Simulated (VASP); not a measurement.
# H₂S: anharmonic free energy of a molecule in internal coordinates

H₂S, molecule in box, 3 atoms in the cell. PBE, thermodynamic integration from a harmonic reference in internal coordinates; PAW potentials S, H (PBE set).

Temperature (K): 300; Time per coupling point (ps): 150; Force field (from an earlier run): trained on the fly.

## Input

INCAR.step1:
```
SYSTEM = H2S
  PREC = Normal
  ENCUT = 260
  ISYM = 0
  ISMEAR = 0
  SIGMA = 0.05
  LWAVE = .False.
  LCHARG = .False.
  ML_LMLFF = .True.
  ML_MODE = run
  NWRITE = 0
  IBRION = 0
  ISIF = 2
  TEBEG = 300
  POTIM = 0.7
  RANDOM_SEED = 268535 0 0
  MDALGO = 1
  ANDERSEN_PROB = 0.014
  TILAMBDA = 0.019855
  NSW = 214290
  ML_OUTBLOCK = 10
```

INCAR.step2, as INCAR.step1 but for:
```
- RANDOM_SEED = 268535 0 0
- TILAMBDA = 0.019855
+ RANDOM_SEED = 427628 0 0
+ TILAMBDA = 0.101667
```

INCAR.step3 to INCAR.step8 change the same tags again: RANDOM_SEED = 979544 0 0, 292442 0 0, 236210 0 0, 971465 0 0, 680266 0 0, 740983 0 0; TILAMBDA = 0.237234, 0.408283, 0.591717, 0.762766, 0.898333, 0.980145.

KPOINTS:
```
k-points
0
Gamma
  1 1 1
```

ICONST:
```
R 1 2 3
R 1 3 3
A 2 1 3 3
```

POSCAR:
```
H2S
   1.00000000000000
     7.5000000000000000    0.0000000000000000    0.0000000000000000
     0.0000000000000000    8.0000000000000000    0.0000000000000000
     0.0000000000000000    0.0000000000000000    7.0000000000000000
  S               H
     1     2
Direct
     0.7719905052437854    0.4374576388441567    0.0724046682587060
     0.6440714636733120    0.4048109628020181    0.9402842192382261
     0.6467643217681538    0.4672637411178190    0.2082607613875523
```

Commands (each step's output is kept before the next begins):
```
cat potpaw_PBE.64/S/POTCAR potpaw_PBE.64/H/POTCAR > POTCAR
cp ../ML_FF ML_FF
cp ../HESSEMAT HESSEMAT
cp ../POSCAR.min POSCAR
cp INCAR.step1 INCAR
mpirun -np 4 vasp_gam > vasp.out
cp ../POSCAR.min POSCAR
cp INCAR.step2 INCAR
mpirun -np 4 vasp_gam > vasp.out
cp ../POSCAR.min POSCAR
cp INCAR.step3 INCAR
mpirun -np 4 vasp_gam > vasp.out
cp ../POSCAR.min POSCAR
cp INCAR.step4 INCAR
mpirun -np 4 vasp_gam > vasp.out
cp ../POSCAR.min POSCAR
cp INCAR.step5 INCAR
mpirun -np 4 vasp_gam > vasp.out
cp ../POSCAR.min POSCAR
cp INCAR.step6 INCAR
mpirun -np 4 vasp_gam > vasp.out
cp ../POSCAR.min POSCAR
cp INCAR.step7 INCAR
mpirun -np 4 vasp_gam > vasp.out
cp ../POSCAR.min POSCAR
cp INCAR.step8 INCAR
mpirun -np 4 vasp_gam > vasp.out
```

## Result

- Anharmonic free energy (meV a molecule): 14.7
- Standard error (meV a molecule): 0.10

Integrand over the coupling parameter:

| Lambda | Weight | Integrand (meV/atom) | Standard error |
|---|---|---|---|
| 0.0199 | 0.0506 | 5.34 | 0.09 |
| 0.1017 | 0.1112 | 5.28 | 0.06 |
| 0.2372 | 0.1569 | 5.22 | 0.07 |
| 0.4083 | 0.1813 | 4.99 | 0.08 |
| 0.5917 | 0.1813 | 4.82 | 0.14 |
| 0.7628 | 0.1569 | 4.64 | 0.06 |
| 0.8983 | 0.1112 | 4.41 | 0.09 |
| 0.9801 | 0.0506 | 4.53 | 0.05 |

ICONST:
```
R 1 2 3
R 1 3 3
A 2 1 3 3
```

REPORT:
```
TILAMBDA =  0.98014500
                MDALGO =   1
         ANDERSEN_PROB =  0.01400000
               SCALING =       0
                 CNEXP =     9.000   14.000
           RANDOM_SEED =            740983                0                0

   original number of atomic DOF:          6
   number of independent constraints:      0
   number of active DOF:                   6

  Atomic velocities initialized by STEP_tb

========================================
         MD step No.      10
========================================

  >Thermodynamic Integration
              E(lambda=0)       E(lambda=1)         E(1)-E(0)
   e_ti>   -0.11119063E+02   -0.11119158E+02   -0.95052432E-04

  >Harmonic_coord
   hc> R          1.36191         1.35793
   hc> R          1.36467         1.35769
   hc> A          1.50334         1.59289

  >Energies
                    E_tot             E_pot             E_kin               EPS                ES
   e_b>   -0.11059048E+02   -0.11119158E+02    0.60109894E-01    0.00000000E+00    0.00000000E+00

  >Temperature
               T_sim     T_inst
   tmprt>    300.000    232.514

  >Thermostat, num. of collisions:                0

           RANDOM_SEED =            740983              285                0

[... 21427 further written steps ...]

========================================
         MD step No.  214290
========================================

  >Thermodynamic Integration
              E(lambda=0)       E(lambda=1)         E(1)-E(0)
   e_ti>   -0.11111925E+02   -0.11086249E+02    0.25675666E-01

  >Harmonic_coord
   hc> R          1.32086         1.35793
   hc> R          1.38276         1.35769
   hc> A          1.58622         1.59289

  >Energies
                    E_tot             E_pot             E_kin               EPS                ES
   e_b>   -0.11030247E+02   -0.11086249E+02    0.56002421E-01    0.00000000E+00    0.00000000E+00

  >Temperature
               T_sim     T_inst
   tmprt>    300.000    216.626

  >Thermostat, num. of collisions:                0

           RANDOM_SEED =            740983           785845                5
```

REPORT.step1:
```
TILAMBDA =  0.01985500
                MDALGO =   1
         ANDERSEN_PROB =  0.01400000
               SCALING =       0
                 CNEXP =     9.000   14.000
           RANDOM_SEED =            268535                0                0

   original number of atomic DOF:          6
   number of independent constraints:      0
   number of active DOF:                   6

  Atomic velocities initialized by STEP_tb

========================================
         MD step No.      10
========================================

  >Thermodynamic Integration
              E(lambda=0)       E(lambda=1)         E(1)-E(0)
   e_ti>   -0.11127404E+02   -0.11127002E+02    0.40222966E-03

  >Harmonic_coord
   hc> R          1.36887         1.35793
   hc> R          1.35296         1.35769
   hc> A          1.53297         1.59289

  >Energies
                    E_tot             E_pot             E_kin               EPS                ES
   e_b>   -0.11072330E+02   -0.11127002E+02    0.54671808E-01    0.00000000E+00    0.00000000E+00

  >Temperature
               T_sim     T_inst
   tmprt>    300.000    211.479

  >Thermostat, num. of collisions:                0

           RANDOM_SEED =            268535              285                0

[... 21427 further written steps ...]

========================================
         MD step No.  214290
========================================

  >Thermodynamic Integration
              E(lambda=0)       E(lambda=1)         E(1)-E(0)
   e_ti>   -0.11103372E+02   -0.11097363E+02    0.60095811E-02

  >Harmonic_coord
   hc> R          1.35197         1.35793
   hc> R          1.36681         1.35769
   hc> A          1.47067         1.59289

  >Energies
                    E_tot             E_pot             E_kin               EPS                ES
   e_b>   -0.10951451E+02   -0.11097363E+02    0.14591150E+00    0.00000000E+00    0.00000000E+00

  >Temperature
               T_sim     T_inst
   tmprt>    300.000    564.407

  >Thermostat, num. of collisions:                0

           RANDOM_SEED =            268535           785845                5
```

REPORT.step2:
```
TILAMBDA =  0.10166700
                MDALGO =   1
         ANDERSEN_PROB =  0.01400000
               SCALING =       0
                 CNEXP =     9.000   14.000
           RANDOM_SEED =            427628                0                0

   original number of atomic DOF:          6
   number of independent constraints:      0
   number of active DOF:                   6

  Atomic velocities initialized by STEP_tb

========================================
         MD step No.      10
========================================

  >Thermodynamic Integration
              E(lambda=0)       E(lambda=1)         E(1)-E(0)
   e_ti>   -0.11125248E+02   -0.11124094E+02    0.11540628E-02

  >Harmonic_coord
   hc> R          1.36010         1.35793
   hc> R          1.36406         1.35769
   hc> A          1.52086         1.59289

  >Energies
                    E_tot             E_pot             E_kin               EPS                ES
   e_b>   -0.11058056E+02   -0.11124094E+02    0.66038031E-01    0.00000000E+00    0.00000000E+00

  >Temperature
               T_sim     T_inst
   tmprt>    300.000    255.445

  >Thermostat, num. of collisions:                0

           RANDOM_SEED =            427628              285                0

[... 21427 further written steps ...]

========================================
         MD step No.  214290
========================================

  >Thermodynamic Integration
              E(lambda=0)       E(lambda=1)         E(1)-E(0)
   e_ti>   -0.11112398E+02   -0.11085628E+02    0.26770389E-01

  >Harmonic_coord
   hc> R          1.38530         1.35793
   hc> R          1.32959         1.35769
   hc> A          1.54289         1.59289

  >Energies
                    E_tot             E_pot             E_kin               EPS                ES
   e_b>   -0.11047325E+02   -0.11085628E+02    0.38302675E-01    0.00000000E+00    0.00000000E+00

  >Temperature
               T_sim     T_inst
   tmprt>    300.000    148.160

  >Thermostat, num. of collisions:                0

           RANDOM_SEED =            427628           785845                5
```

REPORT.step3:
```
TILAMBDA =  0.23723400
                MDALGO =   1
         ANDERSEN_PROB =  0.01400000
               SCALING =       0
                 CNEXP =     9.000   14.000
           RANDOM_SEED =            979544                0                0

   original number of atomic DOF:          6
   number of independent constraints:      0
   number of active DOF:                   6

  Atomic velocities initialized by STEP_tb

========================================
         MD step No.      10
========================================

  >Thermodynamic Integration
              E(lambda=0)       E(lambda=1)         E(1)-E(0)
   e_ti>   -0.11085052E+02   -0.11086235E+02   -0.11831205E-02

  >Harmonic_coord
   hc> R          1.36199         1.35793
   hc> R          1.35651         1.35769
   hc> A          1.74764         1.59289

  >Energies
                    E_tot             E_pot             E_kin               EPS                ES
   e_b>   -0.11059762E+02   -0.11086235E+02    0.26473027E-01    0.00000000E+00    0.00000000E+00

  >Temperature
               T_sim     T_inst
   tmprt>    300.000    102.402

  >Thermostat, num. of collisions:                0

           RANDOM_SEED =            979544              285                0

[... 21427 further written steps ...]

========================================
         MD step No.  214290
========================================

  >Thermodynamic Integration
              E(lambda=0)       E(lambda=1)         E(1)-E(0)
   e_ti>   -0.11053468E+02   -0.11038806E+02    0.14662366E-01

  >Harmonic_coord
   hc> R          1.35312         1.35793
   hc> R          1.38586         1.35769
   hc> A          1.77596         1.59289

  >Energies
                    E_tot             E_pot             E_kin               EPS                ES
   e_b>   -0.10955196E+02   -0.11038806E+02    0.83610381E-01    0.00000000E+00    0.00000000E+00

  >Temperature
               T_sim     T_inst
   tmprt>    300.000    323.417

  >Thermostat, num. of collisions:                1

           RANDOM_SEED =            979544           785845                5
```

REPORT.step4:
```
TILAMBDA =  0.40828300
                MDALGO =   1
         ANDERSEN_PROB =  0.01400000
               SCALING =       0
                 CNEXP =     9.000   14.000
           RANDOM_SEED =            292442                0                0

   original number of atomic DOF:          6
   number of independent constraints:      0
   number of active DOF:                   6

  Atomic velocities initialized by STEP_tb

========================================
         MD step No.      10
========================================

  >Thermodynamic Integration
              E(lambda=0)       E(lambda=1)         E(1)-E(0)
   e_ti>   -0.11127336E+02   -0.11127162E+02    0.17419933E-03

  >Harmonic_coord
   hc> R          1.34024         1.35793
   hc> R          1.36015         1.35769
   hc> A          1.64453         1.59289

  >Energies
                    E_tot             E_pot             E_kin               EPS                ES
   e_b>   -0.11086247E+02   -0.11127162E+02    0.40914706E-01    0.00000000E+00    0.00000000E+00

  >Temperature
               T_sim     T_inst
   tmprt>    300.000    158.264

  >Thermostat, num. of collisions:                0

           RANDOM_SEED =            292442              285                0

[... 21427 further written steps ...]

========================================
         MD step No.  214290
========================================

  >Thermodynamic Integration
              E(lambda=0)       E(lambda=1)         E(1)-E(0)
   e_ti>   -0.11061946E+02   -0.11034087E+02    0.27859101E-01

  >Harmonic_coord
   hc> R          1.35406         1.35793
   hc> R          1.41786         1.35769
   hc> A          1.47039         1.59289

  >Energies
                    E_tot             E_pot             E_kin               EPS                ES
   e_b>   -0.10983081E+02   -0.11034087E+02    0.51005488E-01    0.00000000E+00    0.00000000E+00

  >Temperature
               T_sim     T_inst
   tmprt>    300.000    197.297

  >Thermostat, num. of collisions:                0

           RANDOM_SEED =            292442           785846                5
```

REPORT.step5:
```
TILAMBDA =  0.59171700
                MDALGO =   1
         ANDERSEN_PROB =  0.01400000
               SCALING =       0
                 CNEXP =     9.000   14.000
           RANDOM_SEED =            236210                0                0

   original number of atomic DOF:          6
   number of independent constraints:      0
   number of active DOF:                   6

  Atomic velocities initialized by STEP_tb

========================================
         MD step No.      10
========================================

  >Thermodynamic Integration
              E(lambda=0)       E(lambda=1)         E(1)-E(0)
   e_ti>   -0.11107534E+02   -0.11108184E+02   -0.65044622E-03

  >Harmonic_coord
   hc> R          1.36183         1.35793
   hc> R          1.35981         1.35769
   hc> A          1.70867         1.59289

  >Energies
                    E_tot             E_pot             E_kin               EPS                ES
   e_b>   -0.11059256E+02   -0.11108184E+02    0.48928100E-01    0.00000000E+00    0.00000000E+00

  >Temperature
               T_sim     T_inst
   tmprt>    300.000    189.261

  >Thermostat, num. of collisions:                0

           RANDOM_SEED =            236210              285                0

[... 21427 further written steps ...]

========================================
         MD step No.  214290
========================================

  >Thermodynamic Integration
              E(lambda=0)       E(lambda=1)         E(1)-E(0)
   e_ti>   -0.11089138E+02   -0.11070388E+02    0.18750034E-01

  >Harmonic_coord
   hc> R          1.37256         1.35793
   hc> R          1.41759         1.35769
   hc> A          1.56863         1.59289

  >Energies
                    E_tot             E_pot             E_kin               EPS                ES
   e_b>   -0.11027269E+02   -0.11070388E+02    0.43118417E-01    0.00000000E+00    0.00000000E+00

  >Temperature
               T_sim     T_inst
   tmprt>    300.000    166.788

  >Thermostat, num. of collisions:                0

           RANDOM_SEED =            236210           785845                5
```

REPORT.step6:
```
TILAMBDA =  0.76276600
                MDALGO =   1
         ANDERSEN_PROB =  0.01400000
               SCALING =       0
                 CNEXP =     9.000   14.000
           RANDOM_SEED =            971465                0                0

   original number of atomic DOF:          6
   number of independent constraints:      0
   number of active DOF:                   6

  Atomic velocities initialized by STEP_tb

========================================
         MD step No.      10
========================================

  >Thermodynamic Integration
              E(lambda=0)       E(lambda=1)         E(1)-E(0)
   e_ti>   -0.11135476E+02   -0.11134694E+02    0.78162444E-03

  >Harmonic_coord
   hc> R          1.36572         1.35793
   hc> R          1.36041         1.35769
   hc> A          1.57823         1.59289

  >Energies
                    E_tot             E_pot             E_kin               EPS                ES
   e_b>   -0.11058950E+02   -0.11134694E+02    0.75744670E-01    0.00000000E+00    0.00000000E+00

  >Temperature
               T_sim     T_inst
   tmprt>    300.000    292.992

  >Thermostat, num. of collisions:                0

           RANDOM_SEED =            971465              285                0

[... 21427 further written steps ...]

========================================
         MD step No.  214290
========================================

  >Thermodynamic Integration
              E(lambda=0)       E(lambda=1)         E(1)-E(0)
   e_ti>   -0.11089758E+02   -0.11080705E+02    0.90529368E-02

  >Harmonic_coord
   hc> R          1.33644         1.35793
   hc> R          1.31433         1.35769
   hc> A          1.50589         1.59289

  >Energies
                    E_tot             E_pot             E_kin               EPS                ES
   e_b>   -0.11012517E+02   -0.11080705E+02    0.68188175E-01    0.00000000E+00    0.00000000E+00

  >Temperature
               T_sim     T_inst
   tmprt>    300.000    263.762

  >Thermostat, num. of collisions:                0

           RANDOM_SEED =            971465           785845                5
```

REPORT.step7:
```
TILAMBDA =  0.89833300
                MDALGO =   1
         ANDERSEN_PROB =  0.01400000
               SCALING =       0
                 CNEXP =     9.000   14.000
           RANDOM_SEED =            680266                0                0

   original number of atomic DOF:          6
   number of independent constraints:      0
   number of active DOF:                   6

  Atomic velocities initialized by STEP_tb

========================================
         MD step No.      10
========================================

  >Thermodynamic Integration
              E(lambda=0)       E(lambda=1)         E(1)-E(0)
   e_ti>   -0.11135844E+02   -0.11135377E+02    0.46737032E-03

  >Harmonic_coord
   hc> R          1.36302         1.35793
   hc> R          1.36338         1.35769
   hc> A          1.58332         1.59289

  >Energies
                    E_tot             E_pot             E_kin               EPS                ES
   e_b>   -0.11059090E+02   -0.11135377E+02    0.76286799E-01    0.00000000E+00    0.00000000E+00

  >Temperature
               T_sim     T_inst
   tmprt>    300.000    295.089

  >Thermostat, num. of collisions:                0

           RANDOM_SEED =            680266              285                0

[... 21427 further written steps ...]

========================================
         MD step No.  214290
========================================

  >Thermodynamic Integration
              E(lambda=0)       E(lambda=1)         E(1)-E(0)
   e_ti>   -0.11121607E+02   -0.11118886E+02    0.27217311E-02

  >Harmonic_coord
   hc> R          1.35096         1.35793
   hc> R          1.38890         1.35769
   hc> A          1.55680         1.59289

  >Energies
                    E_tot             E_pot             E_kin               EPS                ES
   e_b>   -0.11091490E+02   -0.11118886E+02    0.27396049E-01    0.00000000E+00    0.00000000E+00

  >Temperature
               T_sim     T_inst
   tmprt>    300.000    105.972

  >Thermostat, num. of collisions:                0

           RANDOM_SEED =            680266           785845                5
```

Limits: ML_FF is the force field of an earlier training run on this subject; POSCAR.min is its relaxed minimum; HESSEMAT holds the Hessian at that minimum; the nuclei move classically; forces come from a force field fitted to DFT on this subject alone; the box is small, so the result also holds how the molecule's energy changes with its orientation towards its periodic images, which isn't anharmonicity.

VASP 6.6.1 took 295 s on 4 cores (Intel Xeon 6975P-C (Granite Rapids)), a shared host.
